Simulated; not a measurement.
# Relaxing germanium (beta-Sn type)

These are results of DFT, revPBE, plane waves (420 eV) with PAW, scalar-relativistic, not measurements. (PAW data from PBE, frozen cores regenerated.)

k-point mesh 12×12×9, Fermi-Dirac smearing 0.1 eV, no spin polarisation. Cell and atoms relax.

Starting structure:

```
Ge
1.0
    -2.64472    2.64472    1.44401
     2.64472   -2.64472    1.44401
     2.64472    2.64472   -1.44401
Ge
2
Direct
  0.00000 0.00000 0.00000
  0.75000 0.25000 0.50000
```

Problem. The pressure at the start is -1.7 GPa. By how much does the volume change?

Solution. From 20.20 to 19.66 Å³ per atom, -2.7 %. The final cell has a = 5.226 Å, c = 2.880 Å (c/a = 0.551).

Problem. How much energy does the relaxation gain?

Solution. 3.4 meV per atom.

The k-point mesh keeps fewer symmetry operations than the starting structure has, so the cell can leave it.

The revPBE relaxation behind this (2 atoms in its input) took 23 s of wall time on 2 threads of Arm Neoverse V2. The host was shared, and the program was a development build.
